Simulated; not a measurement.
**Energy, volume and coordination in Si2B3**

Method: DFT PBE, scalar-relativistic, plane waves, PAW. Settings: cutoff 420 eV, Γ-centred meshes spaced at most about 0.3 Å⁻¹, and about 0.25 Å⁻¹ or finer for metals (2π included), Gaussian smearing. No spin polarisation.

Temperature and zero-point effects are left out. Rows are sorted by volume; energies count from the lowest form computed. Coordination counts B atoms around Si (those within 1.25 times the shortest such distance or 1.15 times the sum of covalent radii; a plus sign parts nearer from farther groups; a slash parts the counts of unlike sites). The table shows 5 of 7 forms computed.

```
row    form    source  atoms  coordination  V (Å³/atom)  gap on mesh (eV)  ΔE (meV/atom)
  1   P-3m1  invented      5        Si 4+3          9.5                 0              0
  2  P4/mbm  invented     10        Si 4+4         10.3                 0            649
  3    P321  invented      5          Si 3         10.3                 0              ?
  4      Cm  invented      5      Si 5/4+3         10.6                 0             70
  5      P1  invented      5          Si 5         10.6                 0             62
```

The cell of row 3:

```
CELL_PARAMETERS angstrom
3.47421 0.00000 0.00000
-1.73710 3.00875 0.00000
0.00000 0.00000 4.92672
ATOMIC_POSITIONS crystal
Si 0.33333 0.66667 0.35855
Si 0.66667 0.33333 0.64145
B 0.30577 0.30577 0.00000
B 0.69423 0.00000 0.00000
B 0.00000 0.69423 0.00000
```

**Question.** How far above the lowest form does the open row lie?

**Answer.** 0.60 eV/atom, which puts it above row 4 and below row 2. Counting B atoms around Si, row 3 has Si 3 and the lowest form (row 1) has Si 4+3. Row 3 holds Si–Si nets (shortest 2.44 Å) and B–B units of three or more atoms (shortest 1.84 Å); the lowest form (row 1) holds B–B nets (shortest 1.80 Å).

An observed structure of this formula, if there is one, may be missing.

Cells relaxed within their symmetry can be saddle points. Some structure types and database cells were kept out of the candidates from the start, so a known form may be missing.
